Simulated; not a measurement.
Method: DFT PBE, scalar-relativistic, plane waves, PAW. Several structures of YLu2F3 were relaxed, and the powder pattern of one of them was computed from 10° to 70° in 2θ (λ = 1.5406 Å; lines under 1 % are left out).

Cu Kα1 powder pattern (kinematic, no thermal factors).
```json
{"2θ (°)": "12.45", "relative intensity": "10"}
{"2θ (°)": "13.95", "relative intensity": "100"}
{"2θ (°)": "18.73", "relative intensity": "10"}
{"2θ (°)": "24.28", "relative intensity": "46"}
{"2θ (°)": "25.04", "relative intensity": "21"}
{"2θ (°)": "27.37", "relative intensity": "2"}
{"2θ (°)": "28.11", "relative intensity": "14"}
{"2θ (°)": "28.77", "relative intensity": "38"}
{"2θ (°)": "30.84", "relative intensity": "2"}
{"2θ (°)": "35.16", "relative intensity": "37"}
{"2θ (°)": "37.47", "relative intensity": "19"}
{"2θ (°)": "37.99", "relative intensity": "13"}
{"2θ (°)": "39.63", "relative intensity": "3"}
{"2θ (°)": "40.62", "relative intensity": "1"}
{"2θ (°)": "42.72", "relative intensity": "11"}
{"2θ (°)": "45.60", "relative intensity": "22"}
{"2θ (°)": "49.74", "relative intensity": "10"}
{"2θ (°)": "50.16", "relative intensity": "14"}
{"2θ (°)": "51.39", "relative intensity": "3"}
{"2θ (°)": "51.48", "relative intensity": "1"}
{"2θ (°)": "51.92", "relative intensity": "8"}
{"2θ (°)": "53.52", "relative intensity": "7"}
{"2θ (°)": "53.61", "relative intensity": "1"}
{"2θ (°)": "54.40", "relative intensity": "1"}
{"2θ (°)": "56.48", "relative intensity": "13"}
{"2θ (°)": "57.62", "relative intensity": "9"}
{"2θ (°)": "58.11", "relative intensity": "2"}
{"2θ (°)": "58.48", "relative intensity": "11"}
{"2θ (°)": "59.60", "relative intensity": "4"}
{"2θ (°)": "63.90", "relative intensity": "4"}
{"2θ (°)": "64.26", "relative intensity": "3"}
{"2θ (°)": "65.31", "relative intensity": "8"}
{"2θ (°)": "67.61", "relative intensity": "6"}
{"2θ (°)": "68.98", "relative intensity": "5"}
{"2θ (°)": "69.77", "relative intensity": "6"}
```

Task: Which structure gives it?
1.

```cif
data_structure
_symmetry_space_group_name_H-M 'P-4m2'
_symmetry_Int_Tables_number 115
_cell_length_a 3.5027
_cell_length_b 3.5027
_cell_length_c 9.5794
_cell_angle_alpha 90.000
_cell_angle_beta 90.000
_cell_angle_gamma 90.000
_cell_volume 117.53
loop_
_atom_site_label
_atom_site_type_symbol
_atom_site_symmetry_multiplicity
_atom_site_Wyckoff_symbol
_atom_site_fract_x
_atom_site_fract_y
_atom_site_fract_z
_atom_site_occupancy
Y1 Y 1 d 0.00000 0.00000 0.50000 1
Lu1 Lu 2 g 0.00000 0.50000 0.16730 1
F1 F 1 b 0.50000 0.50000 0.00000 1
F2 F 1 a 0.00000 0.00000 0.00000 1
F3 F 1 c 0.50000 0.50000 0.50000 1
```

2.

```cif
data_structure
_symmetry_space_group_name_H-M 'P6/mmm'
_symmetry_Int_Tables_number 191
_cell_length_a 5.7851
_cell_length_b 5.7851
_cell_length_c 3.8130
_cell_angle_alpha 90.000
_cell_angle_beta 90.000
_cell_angle_gamma 120.000
_cell_volume 110.52
loop_
_atom_site_label
_atom_site_type_symbol
_atom_site_symmetry_multiplicity
_atom_site_Wyckoff_symbol
_atom_site_fract_x
_atom_site_fract_y
_atom_site_fract_z
_atom_site_occupancy
Y1 Y 1 a 0.00000 0.00000 0.00000 1
Lu1 Lu 2 c 0.33333 0.66667 0.00000 1
F1 F 3 g 0.50000 0.00000 0.50000 1
```

3.

```cif
data_structure
_symmetry_space_group_name_H-M 'P-6m2'
_symmetry_Int_Tables_number 187
_cell_length_a 7.3261
_cell_length_b 7.3261
_cell_length_c 7.1064
_cell_angle_alpha 90.000
_cell_angle_beta 90.000
_cell_angle_gamma 120.000
_cell_volume 330.32
loop_
_atom_site_label
_atom_site_type_symbol
_atom_site_symmetry_multiplicity
_atom_site_Wyckoff_symbol
_atom_site_fract_x
_atom_site_fract_y
_atom_site_fract_z
_atom_site_occupancy
Y1 Y 1 a 0.00000 0.00000 0.00000 1
Lu1 Lu 1 e 0.66667 0.33333 0.00000 1
Lu2 Lu 1 f 0.66667 0.33333 0.50000 1
F1 F 3 j 0.83285 0.16715 0.00000 1
```

Result: 3. Its strongest line, at 2θ = 13.95°, has d = λ/(2 sin θ) = 6.345 Å and is the (1 0 0) reflection of the conventional P-6m2 cell with a = 7.326 Å, c = 7.106 Å. The others have their strongest lines at 27.1° (1); 39.1° (2).

The cells needn't be stable.
